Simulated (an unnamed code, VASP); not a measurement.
**Mn in VASP and in the unnamed code**

```
Mn
1.0
    -1.43214    1.43214    1.43214
     1.43214   -1.43214    1.43214
     1.43214    1.43214   -1.43214
Mn
1
Direct
  0.00000 0.00000 0.00000
```

The cell was built by a generator and needn't be a form met in nature.

Alike in both runs: task relaxation of cell and atoms; functional LDA; k mesh 15 × 15 × 15; occupations fermi-dirac, width 0.1 eV; no spin polarisation.

```csv
,VASP,unnamed code
version,VASP 6.6.1,unnamed code
potentials or method,"VASP PAW LDA potentials, release 64 (Mn_pv)","plane waves (420 eV) with PAW, scalar-relativistic"
plane-wave cutoff (eV),600,420
valence electrons in the cell,13,15
```

|  | VASP | unnamed code | unnamed code less VASP |
| --- | --- | --- | --- |
| relaxed volume (Å³/atom) | 10.14 | 10.13 | -0.004 |
| relaxed cell length with the largest relative difference (Å) | 2.362 | 2.361 | -0.0003 |
| energy change over the relaxation (meV/atom) | -199 | -201 | -2.3 |

The two sets of potentials don't hold the same shells in valence. The unnamed code warned: «pseudo_functional_mismatch».

Caveats: the run has no spin polarisation. Spin polarisation is off, so any magnetic state and its effect on volume and gap are missing.
